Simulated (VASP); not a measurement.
# Zn2SnN2: relaxation of cell and atoms with PBE

Zn2SnN2:

```
Zn Sn N
1.0
    -2.45988    2.45988    3.08381
     2.45988   -2.45988    3.08381
     2.45988    2.45988   -3.08381
Zn Sn N
2 1 2
Direct
  0.50000 0.00000 0.50000
  0.00000 0.50000 0.50000
  0.00000 0.00000 0.00000
  0.75000 0.25000 0.50000
  0.25000 0.75000 0.50000
```

The cell was built by a generator and needn't be a form met in nature.

```json
{
 "Program": "VASP 6.6.1",
 "Task": "relaxation of cell and atoms",
 "Functional": "PBE",
 "Potentials or basis": "VASP PAW PBE potentials, release 64 (Zn, Sn_d, N)",
 "Cutoff": "520 eV",
 "k mesh": "4 × 4 × 4",
 "Occupations": "gaussian, width 0.15 eV",
 "Spin": "no spin polarisation",
 "Further INCAR settings": "PREC = Normal; ALGO = Fast; EDIFF = 0.0001; IBRION = 2; EDIFFG = -0.08; NSW = 24; ISIF = 3"
}
```

| Item | Value |
| --- | --- |
| Relaxed volume | 21.61 Å³/atom |
| Relaxed cell | a = 5.267 Å, b = 5.267 Å, c = 5.267 Å, α = 116.57°, β = 116.57°, γ = 96.04° |
| Space group after relaxing (to 0.05 Å) | I4/mmm (No. 139) |
| Energy gained by relaxing | 1025.0 meV/atom |
| Ionic steps | 22 |
| Pressure after relaxing | 0.4 GPa |
| Band gap on the k mesh | none (metal or under the smearing width) |

Step by step:
```csv
step,energy change (eV),largest force (eV/Å),pressure (GPa),volume (Å³)
1,0.0000,0.0000,64.28,74.64
2,3.5792,0.0000,-15.15,152.28
3,257.0682,0.0000,28.02,99.75
4,79.6768,0.0000,28.94,120.84
5,7.1878,0.0000,-7.77,138.12
6,0.0429,0.0000,-11.73,129.33
7,-0.9965,0.0000,-11.67,125.05
8,-1.2946,0.0000,-11.21,122.94
9,13.0390,0.0000,22.46,94.48
10,-3.6865,0.0000,-6.65,109.14
11,-4.7586,0.0000,-2.37,103.59
12,-4.8897,0.0000,7.95,97.17
13,-4.9693,0.0000,2.91,99.83
14,-4.9707,0.0000,3.40,99.37
15,-5.0917,0.0000,2.77,104.08
16,-5.1043,0.0000,1.73,108.99
17,-5.1114,0.0000,1.36,107.59
18,-5.1085,0.0000,1.64,105.83
19,-5.1112,0.0000,1.62,106.52
20,-5.0978,0.0000,-2.56,110.96
21,-5.1252,0.0000,-0.45,108.47
22,-5.1249,0.0000,0.40,108.03
```

Final structure:
```xyz
5
Lattice="-2.7688 2.7688 3.5230 2.7688 -2.7688 3.5230 2.7688 2.7688 -3.5230" Properties=species:S:1:pos:R:3 pbc="T T T"
Zn    0.0000    2.7688    0.0000
Zn    2.7688    0.0000    0.0000
Sn    0.0000    0.0000    0.0000
N     0.0000    2.7688    1.7615
N     2.7688    0.0000    1.7615
```

Levels at points of the mesh, in eV from the Fermi level:
| k point | band 21 | band 22 | band 23 | band 24 | band 25 | band 26 | band 27 | band 28 |
| --- | --- | --- | --- | --- | --- | --- | --- | --- |
| (0.00, 0.00, 0.00) | -2.15 | -2.15 | -0.60 | -0.60 | 0.05 | 0.05 | 1.57 | 3.15 |
| (0.50, 0.00, 0.00) | -2.44 | -1.68 | -1.22 | -0.43 | 1.59 | 1.73 | 2.04 | 5.11 |
| (0.50, 0.50, 0.00) | -1.63 | -1.40 | -1.33 | -0.14 | 0.14 | 2.70 | 2.86 | 3.03 |
| (0.50, 0.50, 0.50) | -3.00 | -2.53 | 0.05 | 0.05 | 0.82 | 1.76 | 1.76 | 3.83 |

Wall time 7.4 min on 1 thread of Intel(R) Xeon(R) Platinum 8559C (Emerald Rapids), on a shared host, peak memory 0.18 GiB.

Caveat: the k mesh is coarse (spacing up to 0.45 Å⁻¹), so the values aren't converged; the volume moved by over 15 % at a fixed basis, so the end points are rough; the relaxation stopped at a loose force limit of 0.08 eV/Å, so its end isn't a converged minimum.
